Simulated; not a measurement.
# LuAs (WC type): equation of state

The task here is to estimate one member of a computed series from the others.

Program: an electronic-structure code. Level of theory: DFT r²SCAN, scalar-relativistic, plane waves, PAW. These are calculated values, not measurements.

3 further runs of the same task are left out: 3 that didn't finish. Runs told in other sessions of the task aren't counted.

## The structure to begin with

The structure is hexagonal, space group P-6m2 (No. 187). The conventional cell has a = 3.913 Å, b = 3.913 Å, c = 3.579 Å, α = 90.00°, β = 90.00°, γ = 120.00°. Around Lu (site symmetry -6m2) lie 6 As at 2.88 Å. Around As (site symmetry -6m2) lie 6 Lu at 2.88 Å.

Coordinates:

```
CELL_PARAMETERS angstrom
3.91324 0.00000 0.00000
-1.95662 3.38897 0.00000
0.00000 0.00000 3.57906
ATOMIC_POSITIONS crystal
Lu 0.00000 0.00000 0.00000
As 0.66667 0.33333 0.50000
```

This cell comes from an earlier session at r²SCAN: 23.732 Å³/atom at -0.03 GPa, on a 10×10×10 mesh.

Volume factors to run: 0.980, 1.020, 0.960, 1.040, 1.070.

The first run:

Contents of input.yaml:

```yaml
crystal:
  lattice:
    - [3.8869789753, 0.0, 0.0]
    - [-1.9434894876, 3.3662225366, 0.0]
    - [0.0, 0.0, 3.5550369735]
  atoms:
    - { symbol: Lu, position: [0.0, 0.0, 0.0] }
    - { symbol: As, position: [0.6666666667, 0.3333333333, 0.5] }
basis:
  ecutwfc: 500
  ecutrho_ratio: 4
kpoints:
  mp_grid: { grid: [10, 10, 10] }
hamiltonian:
  xc: r2scan
scf:
  occupations: { method: gaussian, width: 0.05 }
output:
  forces: true
  stress: true
  eigenvalues: true
relax:
  f_tol: 0.01
  max_steps: 40
  cell: { stress_tol: 0.1, fix: [volume] }
```

Started as:

```bash
$ dft run input.yaml --threads 2 --pin off --max-ram 2662MiB --backend cpu --events-out ev --progress --plain --runs-dir out
```

Steps of the session up to this table: Volume × 0.980; Volume × 1.020; At 0.960 of the relaxed volume; At 1.040 of the relaxed volume; At 1.070 of the relaxed volume.

One table of the session follows, with a row left open; its other results are not shown here.

It belongs to the step «The fit». 

```
volume (Å³/atom)  energy (meV/atom)  pressure (GPa)
          22.783              10.01            3.50
          23.258               2.39            1.66
          23.732               0.00           -0.03
          24.207               2.38           -1.56
          24.682                  ?               ?
          25.394              26.35           -4.77
```

Estimate the missing values for volume (Å³/atom) = 24.682.

Worked estimate for «energy (meV/atom)». A straight line through the neighbours (24.207, 2.38) and (25.394, 26.35) gives 2.38 + (26.35 − 2.38) × (24.682 − 24.207) / (25.394 − 24.207) = 11.97; a parabola fitted to 3 rows on both sides gives 8.88.

As computed: energy (meV/atom): 9.09; pressure (GPa): -2.94. In «energy (meV/atom)» the line misses by +2.88 and the parabola by -0.21.

Wall time of the runs with 2 atoms in the input, where recorded: r2SCAN fixed-volume relaxation (5 runs), 48 to 64 s each; r2SCAN single point, 56 s. They ran on 2 threads of Arm Neoverse V2. The times give a sense of scale, and aren't a controlled comparison. The hosts were shared, so the times are rough. The program was a development build.
